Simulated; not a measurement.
# The perfect zigzag graphene nanoribbon (N = 8, H edges), part 3 of 4

What gap, if any, does the zigzag graphene nanoribbon (N = 8, H edges) have, and how does it change with the functional and under strain?

DFT PBE, plane waves, PAW; relaxation of a wire's period (the session's first sound run).

So far, band gap (eV): step 3 (the wire at its relaxed period, PBE) 0.419; step 4 (LDA PBE, k-mesh 1×1×25) 0.235; step 5 (PBEsol PBE, k-mesh 1×1×25) 0.366; step 6 (r2SCAN PBE, cutoff 500 eV, k-mesh 1×1×25) 0.859.

## 7. Levels at the same atoms, level HSE06, cutoff 420 eV

This step: DFT HSE06, plane waves, PAW; levels of a perfect wire at the PBE geometry.

The atoms stay at the PBE geometry and the functional changes. HSE06 mixes in a quarter of short-range exact exchange, which removes part of the self-interaction that closes gaps; it is dear, so the mesh is thinner and no path is run. Against the first PBE run of this kind, the mesh along the wire has 13 points against 33.

The input, input.yaml:

```yaml
crystal:
  lattice:
    - [24.76, 0.0, 0.0]
    - [0.0, 7.0, 0.0]
    - [0.0, 0.0, 2.4643296404]
  atoms:
    - { symbol: H, position: [0.139934273, 0.5, 0.0] }
    - { symbol: C, position: [0.184044532, 0.5, 0.0], spin: 0.16 }
    - { symbol: C, position: [0.298378366, 0.5, 0.0] }
    - { symbol: C, position: [0.356140307, 0.5, 0.0] }
    - { symbol: C, position: [0.471179755, 0.5, 0.0] }
    - { symbol: C, position: [0.528820176, 0.5, 0.0] }
    - { symbol: C, position: [0.643859658, 0.5, 0.0] }
    - { symbol: C, position: [0.701621631, 0.5, 0.0] }
    - { symbol: C, position: [0.815955531, 0.5, 0.0], spin: -0.16 }
    - { symbol: H, position: [0.860065821, 0.5, 0.0] }
    - { symbol: C, position: [0.211575656, 0.5, 0.5], spin: -0.07 }
    - { symbol: C, position: [0.269823218, 0.5, 0.5], spin: 0.09 }
    - { symbol: C, position: [0.384814848, 0.5, 0.5] }
    - { symbol: C, position: [0.442476724, 0.5, 0.5] }
    - { symbol: C, position: [0.55752321, 0.5, 0.5] }
    - { symbol: C, position: [0.615185106, 0.5, 0.5] }
    - { symbol: C, position: [0.7301768, 0.5, 0.5], spin: -0.09 }
    - { symbol: C, position: [0.788424389, 0.5, 0.5], spin: 0.07 }
magnetization:
  spin_polarized: true
kpoints:
  mp_grid: { grid: [1, 1, 13] }
scf:
  occupations: { method: fermi_dirac, width: 0.05 }
hamiltonian:
  xc: hse06
```

The run is started by

```console
dft run input.yaml --threads 4 --pin off --max-ram 16384MiB --backend cpu --events-out ev --progress --plain --runs-dir out
```

Numbers of over 12 decimals in the logs are rounded to 6 here.

The program printed:

```text
exact exchange: scf.exx.singularity resolves to wigner_seitz, which cuts the screened interaction at the faces of the exchange supercell's Wigner-Seitz cell, so that each pair interacts once, at the shortest of its separations (the periodic images that this leaves out come, for a point-like exchange hole, to about 0.041 eV on a filled level). The cut falls within the interaction's reach, and what an exchange supercel [...]
[...]
--- Band table (eV; the first three rows and the last of 14) ---
  k-point 0 ↑: bands = [... 29 lower, -4.4944, -4.4685, -4.4406, -3.5613, 2.2854]
  k-point 1 ↑: bands = [... 29 lower, -4.8681, -4.6291, -4.3510, -3.4103, 2.2489]
  k-point 2 ↑: bands = [... 29 lower, -5.2069, -5.0046, -3.9254, -2.9597, 2.0778]
  k-point 6 ↓: bands = [... 29 lower, -2.9483, -2.7564, -2.7005, -1.3665, 0.4739]
  guard bands above this table: 18 of the run's 52 bands. The solve was not asked for them (output.publish_guard_bands: true or output.eigenvalues: true publishes all)
[key lines of the parts left out:]
Magnetization: -0.0000 μB (33.0000 up, 33.0000 down)
Free energy (F): -4046.420363 eV
Fermi energy:    -0.309834 eV
```

Run time: 87 s. Hardware: 4 threads of Intel Xeon 6975P-C (Granite Rapids), shared host; peak memory 5.1 GiB; 5.5 min of CPU time.

The cell carries a net spin moment of 0.00 μB and an absolute one of 1.57 μB, so the moments cancel.

## 8. Levels at the same atoms, k-mesh 1×1×25

This step: DFT PBE, plane waves, PAW; bands of a perfect wire at the PBE geometry.

The same atoms without spin show what the magnetic order does to the bands. Against the first PBE run of this kind, the mesh along the wire has 25 points against 33.

The input, input.yaml:

```yaml
crystal:
  lattice:
    - [24.76, 0.0, 0.0]
    - [0.0, 7.0, 0.0]
    - [0.0, 0.0, 2.4643296404]
  atoms:
    - { symbol: H, position: [0.139934273, 0.5, 0.0] }
    - { symbol: C, position: [0.184044532, 0.5, 0.0] }
    - { symbol: C, position: [0.298378366, 0.5, 0.0] }
    - { symbol: C, position: [0.356140307, 0.5, 0.0] }
    - { symbol: C, position: [0.471179755, 0.5, 0.0] }
    - { symbol: C, position: [0.528820176, 0.5, 0.0] }
    - { symbol: C, position: [0.643859658, 0.5, 0.0] }
    - { symbol: C, position: [0.701621631, 0.5, 0.0] }
    - { symbol: C, position: [0.815955531, 0.5, 0.0] }
    - { symbol: H, position: [0.860065821, 0.5, 0.0] }
    - { symbol: C, position: [0.211575656, 0.5, 0.5] }
    - { symbol: C, position: [0.269823218, 0.5, 0.5] }
    - { symbol: C, position: [0.384814848, 0.5, 0.5] }
    - { symbol: C, position: [0.442476724, 0.5, 0.5] }
    - { symbol: C, position: [0.55752321, 0.5, 0.5] }
    - { symbol: C, position: [0.615185106, 0.5, 0.5] }
    - { symbol: C, position: [0.7301768, 0.5, 0.5] }
    - { symbol: C, position: [0.788424389, 0.5, 0.5] }
kpoints:
  mp_grid: { grid: [1, 1, 25] }
  band_path: { path: ["Γ", Z], npoints: 50 }
scf:
  occupations: { method: fermi_dirac, width: 0.05 }
hamiltonian:
  xc: pbe
```

The program printed:

```text
Warning: the atoms were moved onto the symmetric positions of the space group found under crystal.symmetry.tolerance 1.0e-5 (fractional; no operation is sought that the atoms, as they stand in a round, miss by more than twice it, and no atom is moved by as much as it), and the run uses the moved positions. Before a round's move an operation carried an atom to 2.32e-6 Å from where it should land, the largest such dist [...]
[...]
--- Band table (eV; the first three rows and the last of 13) ---
  k-point 0: bands = [... 29 lower, -3.7755, -3.4882, -3.4684, -2.9879, 1.8228, 2.5429, 2.7228, 2.7886, ... 14 higher]
  k-point 1: bands = [... 29 lower, -3.7424, -3.5986, -3.5142, -2.9539, 1.8154, 2.5789, 2.7602, 2.7821, ... 14 higher]
  k-point 2: bands = [... 29 lower, -3.8889, -3.6578, -3.6434, -2.8518, 1.7886, 2.6863, 2.7574, 2.8724, ... 14 higher]
  k-point 12: bands = [... 29 lower, -2.6095, -2.5312, -2.5188, -0.3772, -0.3767, 1.5131, 1.5471, 1.7920, ... 14 higher]
[key lines of the parts left out:]
SCF converged after 10 iterations
Free energy (F): -4046.327283 eV
Fermi energy:    -0.344239 eV
```

The job ended after 8.2 s (4 threads; peak memory 1.1 GiB).

Bands cross the Fermi level, where there was a gap of 0.419 eV under PBE at the relaxed period.

## 9. Strain along the wire, period over the relaxed period 1.06, k-mesh 1×1×23

This step: DFT PBE, plane waves, PAW; relaxation at a fixed period.

The period is set to 1.06 times the relaxed one and the atoms relax within it: strain changes bond lengths and angles, which shifts the bands against each other. Against the first PBE run of this kind, the mesh along the wire has 23 points against 33.

The cell differs from the one that the last finished run ended in (c 2.464 → 2.612 Å).

The input, input.yaml:

```yaml
crystal:
  lattice:
    - [24.76, 0.0, 0.0]
    - [0.0, 7.0, 0.0]
    - [0.0, 0.0, 2.6121894189]
  atoms:
    - { symbol: H, position: [0.139934273, 0.5, 0.0] }
    - { symbol: C, position: [0.184044532, 0.5, 0.0], spin: 0.16 }
    - { symbol: C, position: [0.298378366, 0.5, 0.0] }
    - { symbol: C, position: [0.356140307, 0.5, 0.0] }
    - { symbol: C, position: [0.471179755, 0.5, 0.0] }
    - { symbol: C, position: [0.528820176, 0.5, 0.0] }
    - { symbol: C, position: [0.643859658, 0.5, 0.0] }
    - { symbol: C, position: [0.701621631, 0.5, 0.0] }
    - { symbol: C, position: [0.815955531, 0.5, 0.0], spin: -0.16 }
    - { symbol: H, position: [0.860065821, 0.5, 0.0] }
    - { symbol: C, position: [0.211575656, 0.5, 0.5], spin: -0.07 }
    - { symbol: C, position: [0.269823218, 0.5, 0.5], spin: 0.09 }
    - { symbol: C, position: [0.384814848, 0.5, 0.5] }
    - { symbol: C, position: [0.442476724, 0.5, 0.5] }
    - { symbol: C, position: [0.55752321, 0.5, 0.5] }
    - { symbol: C, position: [0.615185106, 0.5, 0.5] }
    - { symbol: C, position: [0.7301768, 0.5, 0.5], spin: -0.09 }
    - { symbol: C, position: [0.788424389, 0.5, 0.5], spin: 0.07 }
magnetization:
  spin_polarized: true
kpoints:
  mp_grid: { grid: [1, 1, 23] }
  band_path: { path: ["Γ", Z], npoints: 50 }
scf:
  occupations: { method: fermi_dirac, width: 0.05 }
hamiltonian:
  xc: pbe
relax:
  max_steps: 40
  f_tol: 0.02
output:
  stress: true
```

The program printed:

```text
Warning: output.stress: scf.convergence.dr2_threshold = 1e-7 eV (the SCF's general default) is looser than the 1.8e-9 eV advised for a printed stress (1e-10 eV for each atom of the cell: 18). What an SCF threshold leaves in a stress goes as its square root, and in the free energy as the threshold itself, and one threshold admits the most on a small cell: [figures from the program's tests cut] Every solve of this run  [...]
[...]
Crystal: 18 atoms, lattice volume = 452.745 Å³
Basis set: ecut = 420 eV, 8949 PW (Γ), exchange–correlation on 360×96×36 points (8 copies of the dense FFT grid, shifted against one another)
Bands: 52, of which v1, the nominal top of the filled ones, is band 33 counted from 1 (32 counted from 0)
Symmetry: 4 space group operations
[...]
k-points: 12 of 23
[...]
Starting moments: Σ|m| = 0.64 μB on 6 of 18 sites
[...]
SCF iter   1: F=—  HF=-4052.598012 eV  |F-HF|=—  |Δ(HF+E_count)|=         —  Δρ=3.44e-2 (↑3.44e-2 ↓3.44e-2)  dr2=2.01e1  dr2_m=1.53e-2  M=-0.000 μB ∫|m|=0.488 μB  β_m=0.30  ethr=3.10e-3  ⟨swp⟩=7.2  Hψ=6253  notcnv=0  defer=136
[...]
SCF iter  17: F=-4044.820651 eV  HF=-4044.820651 eV  |F-HF|=9.96e-9  |Δ(HF+E_count)|=   9.77e-8  Δρ=2.41e-6 (↑2.41e-6 ↓2.14e-6)  dr2=3.11e-8  dr2_m=1.89e-8  M=0.000 μB ∫|m|=1.167 μB  ethr=2.19e-11  ⟨swp⟩=2.3  Hψ=2172  notcnv=0
SCF 1 converged in 17 iterations: F = -4044.820651 eV  dr2 = 3.11e-8
[...]
relax step   1: F+E_penalty+E_count = -4044.82065068 eV  Δ(F+E_penalty+E_count) = +0.000e0 eV  max|allowed force component| = 8.585e-1 eV/Å  Δτ_max = 0.0000 Å  (17 SCF iters, dr2 threshold 1.00e-5 eV, accepted)
[...]
SCF iter   9: F=-4044.878029 eV  HF=-4044.878029 eV  |F-HF|=5.57e-9  |Δ(HF+E_count)|=   2.77e-7  Δρ=4.78e-6 (↑4.53e-6 ↓4.78e-6)  dr2=1.65e-7  dr2_m=6.68e-8  M=-0.000 μB ∫|m|=1.154 μB  ethr=3.87e-9  ⟨swp⟩=1.4  Hψ=3044  notcnv=0
SCF 2 converged in 9 iterations: F = -4044.878029 eV  dr2 = 1.65e-7
[...]
relax step   2: F+E_penalty+E_count = -4044.87802916 eV  Δ(F+E_penalty+E_count) = -5.738e-2 eV  max|allowed force component| = 2.520e-1 eV/Å  Δτ_max = 0.0725 Å  (9 SCF iters, dr2 threshold 4.61e-5 eV, accepted)
SCF iter   1: F=—  HF=-4044.881577 eV  |F-HF|=—  |Δ(HF+E_count)|=         —  Δρ=6.78e-4 (↑6.78e-4 ↓6.78e-4)  dr2=3.51e-3  dr2_m=8.91e-5  M=-0.000 μB ∫|m|=1.150 μB  β_m=0.30  ethr=5.58e-5  ⟨swp⟩=4.2  Hψ=3174  notcnv=0  defer=266
[...]
SCF iter   9: F=-4044.881002 eV  HF=-4044.881002 eV  |F-HF|=4.60e-9  |Δ(HF+E_count)|=   3.04e-8  Δρ=1.49e-6 (↑1.41e-6 ↓1.49e-6)  dr2=6.15e-9  dr2_m=7.57e-9  M=-0.000 μB ∫|m|=1.146 μB  ethr=1.55e-10  ⟨swp⟩=1.0  Hψ=2925  notcnv=0
SCF 3 converged in 9 iterations: F = -4044.881002 eV  dr2 = 6.15e-9
relax step   3: F+E_penalty+E_count = -4044.88100197 eV  Δ(F+E_penalty+E_count) = -2.973e-3 eV  max|allowed force component| = 4.815e-2 eV/Å  Δτ_max = 0.0133 Å  (9 SCF iters, dr2 threshold 3.97e-6 eV, accepted)
SCF iter   1: F=—  HF=-4044.881118 eV  |F-HF|=—  |Δ(HF+E_count)|=         —  Δρ=1.38e-4 (↑1.38e-4 ↓1.38e-4)  dr2=1.67e-4  dr2_m=2.20e-6  M=-0.000 μB ∫|m|=1.145 μB  β_m=0.30  ethr=1.87e-6  ⟨swp⟩=3.6  Hψ=2797  notcnv=0  defer=264
[...]
SCF iter  10: F=-4044.881113 eV  HF=-4044.881113 eV  |F-HF|=2.73e-11  |Δ(HF+E_count)|=   1.33e-9  Δρ=2.15e-7 (↑2.15e-7 ↓2.01e-7)  dr2=1.57e-10  dr2_m=1.57e-10  M=0.000 μB ∫|m|=1.144 μB  ethr=1.00e-12  ⟨swp⟩=1.0  Hψ=3126  notcnv=0
SCF 4 converged in 10 iterations: F = -4044.881113 eV  dr2 = 1.57e-10
[...]
relax step   4: F+E_penalty+E_count = -4044.88111257 eV  Δ(F+E_penalty+E_count) = -1.106e-4 eV  max|allowed force component| = 3.330e-3 eV/Å  Δτ_max = 0.0024 Å  (10 SCF iters, accepted)
[...]
the search or the solves at the SCF's close seem to have found levels that the self-consistency loop had missed (the run counts 11). By its estimate they hold under 1e-12 electrons; where the run keeps them, the occupations were computed again with them
[...]
SCF converged after 10 iterations
Magnetization: 0.0000 μB (33.0000 up, 33.0000 down)
Absolute magnetization: 1.1437 μB (∫|ρ↑−ρ↓|, with the PAW one-centre terms)
[...]
Per-site moments (μB) at R_I (Å): [(-0.00243785, 0.451114), (0.065083, 0.451114), (-0.015401, 0.589013), (0.016202, 0.589013), (-0.00817628, 0.587543), (0.00817627, 0.587543), (-0.016202, 0.589013), (0.015401, 0.589013), (-0.065083, 0.451114), (0.00243784, 0.451114), (-0.029793, 0.594852), (0.039064, 0.594852), (-0.0096751, 0.587807), (0.00967919, 0.587807), (-0.00967917, 0.587807), (0.00967511, 0.587807), (-0.039064, 0.594851), (0.029793, 0.594851)]
Free energy (F): -4044.881113 eV
[...]
Internal energy: -4044.879424 eV  (E = F + TS)
E sigma→0 (E₀):  -4044.880268 eV
Entropy (-TS):   -0.001688 eV (-0.094 meV/atom)
Fermi energy:    -0.669781 eV
[...]
--- Forces (eV/Å), atoms counted from 1 ---
  atom   1  H      0.00275899    -0.00000000    -0.00000000
  atom   2  C     -0.00058097    -0.00000000     0.00000000
  atom   3  C      0.00072020     0.00000000    -0.00000000
  atom   4  C     -0.00065605     0.00000000     0.00000000
  atom   5  C      0.00089152    -0.00000000    -0.00000000
  atom   6  C     -0.00088790    -0.00000000     0.00000000
  atom   7  C      0.00064627     0.00000000    -0.00000000
  atom   8  C     -0.00072280    -0.00000000     0.00000000
  atom   9  C      0.00057268     0.00000000    -0.00000000
  atom  10  H     -0.00273908     0.00000000     0.00000000
  atom  11  C      0.00274973    -0.00000000    -0.00000000
  atom  12  C     -0.00332976     0.00000000     0.00000000
  atom  13  C      0.00097629     0.00000000    -0.00000000
  atom  14  C     -0.00103168     0.00000000     0.00000000
  atom  15  C      0.00103102    -0.00000000    -0.00000000
  atom  16  C     -0.00097617     0.00000000     0.00000000
  atom  17  C      0.00331877    -0.00000000    -0.00000000
  atom  18  C     -0.00274265    -0.00000000     0.00000000
  max |Σ_I F_I| component: 1.57e-6 eV/Å
--- Stress (GPa, compression-positive) ---
       -0.016460      -0.000000       0.000000
       -0.000000       0.135844       0.000000
        0.000000       0.000000     -17.580075
  P = ⅓ Tr σ = -5.8202 GPa (-58.202 kbar)
--- Band table (eV; the first three rows and the last of 24) ---
  k-point 0 ↑: bands = [... 29 lower, -4.0384, -3.5514, -3.5445, -2.6847, 1.4653, 2.3897, 2.4556, 2.6164, ... 15 higher]
  k-point 1 ↑: bands = [... 29 lower, -4.0121, -3.6144, -3.5111, -2.6499, 1.4442, 2.4267, 2.4344, 2.6553, ... 15 higher]
  k-point 2 ↑: bands = [... 29 lower, -4.0942, -3.8042, -3.4116, -2.5457, 1.3760, 2.3654, 2.5374, 2.7722, ... 15 higher]
  k-point 11 ↓: bands = [... 29 lower, -3.0510, -2.9785, -2.9454, -1.2553, -0.4040, 1.1597, 1.1861, 1.4548, ... 15 higher]
--- Relaxed structure (4 steps of the walk, 4 accepted, 0 SCFs on fresh bases) ---
  F+E_penalty+E_count = -4044.88111257 eV   max|allowed force component| = 3.330e-3 eV/Å
  atoms:
    - { symbol: H, position: [0.143266, 0.500000, -1.7530559601788233e-18] }
    - { symbol: C, position: [0.187434, 0.500000, -1.783667556680146e-18] }
    - { symbol: C, position: [0.300045, 0.500000, -8.76859838119066e-19] }
    - { symbol: C, position: [0.357715, 0.500000, -8.2849817407518e-19] }
    - { symbol: C, position: [0.471237, 0.500000, 0] }
    - { symbol: C, position: [0.528763, 0.500000, 0] }
    - { symbol: C, position: [0.642285, 0.500000, 8.284677169370926e-19] }
    - { symbol: C, position: [0.699955, 0.500000, 8.768504771828212e-19] }
    - { symbol: C, position: [0.812566, 0.500000, 1.7837130140620386e-18] }
    - { symbol: H, position: [0.856734, 0.500000, 1.7531317360575077e-18] }
    - { symbol: C, position: [0.213978, 0.500000, 0.500000] }
    - { symbol: C, position: [0.272219, 0.500000, 0.500000] }
    - { symbol: C, position: [0.385682, 0.500000, 0.500000] }
    - { symbol: C, position: [0.443234, 0.500000, 0.500000] }
    - { symbol: C, position: [0.556766, 0.500000, 0.500000] }
    - { symbol: C, position: [0.614318, 0.500000, 0.500000] }
    - { symbol: C, position: [0.727781, 0.500000, 0.500000] }
    - { symbol: C, position: [0.786022, 0.500000, 0.500000] }
```

Wall time 52 s (4 threads); peak memory 1.7 GiB.

The steps of the relaxation:

| step | energy less that of the first step (eV) | largest force component (eV/Å) |
| --- | --- | --- |
| 1 | 0.0000 | 0.8585 |
| 2 | -0.0574 | 0.2520 |
| 3 | -0.0604 | 0.0482 |
| 4 | -0.0605 | 0.0033 |

Forces are held to the 4 operations that the run works with; a distortion that breaks them can't arise in this run.

The atoms that moved most (Å):

| atom | dx | dy | dz | length |
| --- | --- | --- | --- | --- |
| C9 | -0.084 | 0.000 | 0.000 | 0.084 |
| C2 | 0.084 | 0.000 | 0.000 | 0.084 |
| H10 | -0.082 | 0.000 | 0.000 | 0.082 |
| H1 | 0.082 | 0.000 | 0.000 | 0.082 |
| C18 | -0.059 | 0.000 | 0.000 | 0.059 |
| C11 | 0.059 | 0.000 | 0.000 | 0.059 |
| C17 | -0.059 | 0.000 | 0.000 | 0.059 |
| C12 | 0.059 | 0.000 | 0.000 | 0.059 |

Final coordinates:

```xyz
18
Lattice="24.7600 0.0000 0.0000 0.0000 7.0000 0.0000 0.0000 0.0000 2.6122" Properties=species:S:1:pos:R:3
H     3.5473    3.5000    0.0000
C     4.6409    3.5000    0.0000
C     7.4291    3.5000    0.0000
C     8.8570    3.5000    0.0000
C    11.6678    3.5000    0.0000
C    13.0922    3.5000    0.0000
C    15.9030    3.5000    0.0000
C    17.3309    3.5000    0.0000
C    20.1191    3.5000    0.0000
H    21.2127    3.5000    0.0000
C     5.2981    3.5000    1.3061
C     6.7401    3.5000    1.3061
C     9.5495    3.5000    1.3061
C    10.9745    3.5000    1.3061
C    13.7855    3.5000    1.3061
C    15.2105    3.5000    1.3061
C    18.0199    3.5000    1.3061
C    19.4619    3.5000    1.3061
```

This step gave:

| Property | Result |
| --- | --- |
| energy at zero smearing | -4044.8803 eV |
| absolute moment | 1.144 μB |
| band gap | 0.471 eV |

The electronic bands at the labelled points (eV, zero at the Fermi level):

| point | up 32 | up 33 | up 34 | up 35 | down 32 | down 33 | down 34 | down 35 |
| --- | --- | --- | --- | --- | --- | --- | --- | --- |
| Γ | -2.87 | -2.02 | 2.14 | 3.06 | -2.87 | -2.02 | 2.14 | 3.06 |
| halfway | -1.84 | -0.91 | 1.16 | 2.11 | -1.84 | -0.91 | 1.16 | 2.11 |
| Z | -2.34 | -0.60 | 0.26 | 1.82 | -2.34 | -0.60 | 0.26 | 1.82 |

The gap is 0.471 eV, against 0.419 eV under PBE at the relaxed period, with an absolute moment of 1.14 μB a cell.

[end of part 3 of 4]

[Logs are printed without paths, hosts, clocks, repeated set-up lines and the standing remarks that a program may print on its own settings, such as how far it seeks lower states.]

[Hosts, paths, dates, database ids (printed as entryN), source tags and the programs' standing remarks are cut or masked in the printed files.]
